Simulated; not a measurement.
Computed with DFT PBE, scalar-relativistic, plane waves, PAW. All cells share a 420 eV cutoff and Γ-centred k meshes spaced at most about 0.3 Å⁻¹ (about 0.25 or finer for metals, 2π included). No spin polarisation.

These are static total energies at zero pressure.

Two forms of GeAs5 were relaxed alike.

A.

Space group P-62m (No. 189). a = 5.198 Å, b = 5.198 Å, c = 5.216 Å, α = 90.00°, β = 90.00°, γ = 120.00°
```csv
atom,site,symmetry,x,y,z
Ge,1a,-62m,0.0000,0.0000,0.0000
As,3g,m2m,0.7159,0.0000,0.5000
As,2c,-6..,0.6667,0.3333,0.0000
```

B.

Space group P4/mmm (No. 123). a = 5.186 Å, b = 5.186 Å, c = 5.203 Å, α = 90.00°, β = 90.00°, γ = 90.00°
```tsv
atom	site	symmetry	x	y	z
Ge	1b	4/mmm	0.0000	0.0000	0.5000
As	2e	mmm.	0.0000	0.5000	0.5000
As	1d	4/mmm	0.5000	0.5000	0.5000
As	1c	4/mmm	0.5000	0.5000	0.0000
As	1a	4/mmm	0.0000	0.0000	0.0000
```

**Question.** Which would you expect to be lower, and how large is the difference?

**Answer.** A is lower, by 197 meV/atom. A has Ge and As ordered on hcp sites, space group P-62m (No. 189), 20.3 Å³/atom and no gap on its mesh; B has space group P4/mmm (No. 123), 23.3 Å³/atom and no gap. Counting As atoms around Ge (those within 1.25 times the shortest such distance or 1.15 times the sum of covalent radii, 1.27 where that leaves under three; the shortest distance is added where it exceeds 1.18 times the sum of covalent radii), A has Ge 12 from 3.0 Å and B has Ge 6. A holds As–As units of three or more atoms (shortest 2.56 Å); B holds As–As bonds in all directions (shortest 2.59 Å). The denser one is the lower, and pressure would at first widen the difference. Even the lower one lies +0.42 eV/atom against the reference forms of the elements (uncorrected), so neither is stable at this level. In A, around Ge lie 12 As at 3.00 Å; As on a site of symmetry m2m has 2 As at 2.56 Å, 2 Ge at 3.00 Å and 8 As at 3.21–3.25 Å; As on a site of symmetry -6 has 3 As at 3.00 Å, 3 Ge at 3.00 Å and 6 As at 3.21 Å. In B, around Ge lie 6 As at 2.59–2.60 Å; As on a site of symmetry mmm is surrounded by 2 As at 2.59 Å and 2 Ge at 2.59 Å; As on a site of symmetry 4/mmm is surrounded by 6 As at 2.59–2.60 Å; 2 more sites not described. Both come from invented guesses. The lowest form computed isn't among them: it has space group P6/mmm (No. 191), 19.7 Å³/atom and lies 19 meV/atom below the best shown.

In P-62m, P4/mmm an odd number of electrons in the primitive cell allows no gap without spin; a larger cell or a magnetic state could open one. Cells relaxed within their symmetry can be saddle points. Some structure types and database cells were kept out of the candidates from the start, so a known form may be missing.
